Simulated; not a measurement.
input.yaml

```yaml
crystal:
  lattice:
    - [-1.6848815864, 1.6848815864, 1.6848815864]
    - [1.6848815864, -1.6848815864, 1.6848815864]
    - [1.6848815864, 1.6848815864, -1.6848815864]
  atoms:
    - { symbol: Ti, position: [0.0, 0.0, 0.0] }
hamiltonian:
  xc: revpbe
  pseudopotentials:
    kind: paw
    paw:
      Ti: "pseudopotentials/Ti.paw"
basis:
  ecutwfc: 420
  fft_grid_basis: typed
kpoints:
  mp_grid: { grid: [15, 15, 15], shift: [0, 0, 0] }
magnetization:
  spin_polarized: false
scf:
  occupations: { method: fermi_dirac, width: 0.1 }
  lower_state_search: "off"
output:
  stress: true
  write_density: true
  write_potential: true
  elf: true
  volumetric_format: npy
```

Output

```
Engine: dft, x86_64-unknown-linux-gnu
Pseudopotentials: kind: paw
Pseudopotential: Ti, paw, valence charge 12, recommended cutoff 420 eV (normal) 
Functional definition: revPBE
  parameter kappa = 1.245
  parameter beta = 0.06672455060314922
  exchange = pbe_x(kappa = kappa, mu = beta*pi^2/3)
  correlation = pbe_c(beta = beta)
Crystal: 1 atoms, lattice volume = 19.132 Å³
Basis set: ecut = 420 eV, 369 PW (Γ)
Bands: 10, of which v1, the nominal top of the filled ones, is band 6 counted from 1 (5 counted from 0)
Symmetry: 48 space group operations
Space group: Im-3m (ITA 229), of the structure as read, at distance tolerance 2.7e-5 Å
k-points: 120 of 3375
Non-local potential: Ti, projectors of the file, l = 0: 3, l = 1: 2, l = 2: 3, l = 3: 1
PAW form: soft (Blöchl's): semilocal exchange-correlation on the pseudo side does not see the compensation charge
PAW frozen core: Ti, regenerated for the run's functional, and the local potential with it (the file was generated under x = pbe(κ = 0.804, μ = 0.2195149727645171), c = pbe(β = 0.06672455060314922))
PAW one-centre angular grid: Ti, 590 points (default); XC on 64 Gauss nodes
Initial density: superposition of atomic densities (neutral atoms: chi_scale 0, normalization atom), corrected by the library's trained network
Initial wavefunctions: pseudopotential atomic-orbital guess
Functional: x = revpbe(κ = 1.245, μ = 0.2195149727645171), c = pbe(β = 0.06672455060314922)
SCF iter   1: F=—  HF=-2502.681005 eV  |F-HF|=—  |Δ(HF+E_count)|=         —  Δρ=2.54e-3  dr2=1.01e-3  ethr=1.77e-3  ⟨swp⟩=4.3  Hψ=6395  notcnv=0
SCF iter   2: F=—  HF=-2502.680838 eV  |F-HF|=—  |Δ(HF+E_count)|=   1.67e-4  Δρ=1.28e-3  dr2=2.37e-4  ethr=8.41e-6  ⟨swp⟩=2.1  Hψ=2850  notcnv=0
SCF iter   3: F=—  HF=-2502.680801 eV  |F-HF|=—  |Δ(HF+E_count)|=   3.70e-5  Δρ=5.26e-4  dr2=8.83e-6  ethr=1.98e-6  ⟨swp⟩=2.8  Hψ=2065  notcnv=0
SCF iter   4: F=—  HF=-2502.680852 eV  |F-HF|=—  |Δ(HF+E_count)|=   5.12e-5  Δρ=6.89e-5  dr2=7.04e-7  ethr=7.36e-8  ⟨swp⟩=2.0  Hψ=1946  notcnv=0
iter 5 did not close the SCF: its close was put off for the readings that it lacked (scf_convergence_deferred on its scf_iter line)
SCF iter   5: F=-2502.680852 eV  HF=-2502.680852 eV  |F-HF|=5.01e-9  |Δ(HF+E_count)|=   9.66e-8  Δρ=6.14e-6  dr2=7.39e-9  ethr=5.87e-9  ⟨swp⟩=2.9  Hψ=2087  notcnv=0
SCF iter   6: F=-2502.680852 eV  HF=-2502.680852 eV  |F-HF|=2.09e-11  |Δ(HF+E_count)|=   1.06e-9  Δρ=4.83e-7  dr2=4.23e-11  ethr=6.16e-11  ⟨swp⟩=4.0  Hψ=5421  notcnv=0
SCF 1 converged in 6 iterations: F = -2502.680852 eV  dr2 = 4.23e-11
SCF converged after 6 iterations
Free energy (F): -2502.680852 eV
Harris-Foulkes:  -2502.680852 eV  (|F-HF|=2.09e-11)
Internal energy: -2502.593430 eV  (E = F + TS)
E sigma→0 (E₀):  -2502.637141 eV
Entropy (-TS):   -0.087423 eV (-87.423 meV/atom)
Fermi energy:    11.773573 eV
--- Per-component energies (eV) ---
  E_band       = -174.974106
  E_kinetic    = 270.300632
  E_local      = -865.213277  (includes V_loc(G=0)·N_el)
  E_nonlocal   = 7.518537
  E_hartree    = 351.741172
  E_xc         = -96.777845
  E_vxc        = -120.777144  (∫ρ·V_xc dr)
  E_paw        = -1050.442615  (= ΣΔE_a)
  E_vpaw       = -170.285537  (= ΣTr[D̂ρ^β])
  E_aug_tail   = 0.000111  (compensation charges beyond the density's cutoff)
  E_ewald      = -1119.682350
  E_core_change = -0.037795  (= ΣΔE_core)
  E_smearing   = -0.087423  (= −TS)
  E_closure    = -0.000000  (closes the sum)
  Σ components = -2502.680852   (vs F -2502.680852, Δ=0.00e0)
--- Stress (GPa, compression-positive) ---
       -6.761986       0.000000      -0.000000
       -0.000000      -6.761986      -0.000000
        0.000000      -0.000000      -6.761986
  P = ⅓ Tr σ = -6.7620 GPa (-67.620 kbar)
--- Band table (eV; the first three rows and the last of 120) ---
  k-point 0: bands = ["-45.0288", "-20.9440", "-20.9440", "-20.9440", "6.0420", "12.6797", "12.6797", "12.6797", "14.2345", "14.2345"]
  k-point 1: bands = ["-45.0251", "-20.9658", "-20.9509", "-20.9441", "6.1810", "12.6196", "12.6629", "12.7766", "14.1662", "14.2383"]
  k-point 2: bands = ["-45.0144", "-21.0270", "-20.9703", "-20.9443", "6.5859", "12.4541", "12.5815", "13.0590", "14.0278", "14.2528"]
  k-point 119: bands = ["-44.8797", "-21.2840", "-21.2801", "-21.2801", "9.9917", "10.0010", "15.1121", "15.1121", "15.2083", "19.0899"]
```

Launched by

```sh
dft run input.yaml --threads 2 --pin off --max-ram 5120MiB --backend cpu --events-out ev --progress --plain --runs-dir out
```

On 2 threads of AMD EPYC 7R43 64-Core Processor (Zen 3) (shared host) this took about 1.6 s of wall time and 2.5 s of CPU time.
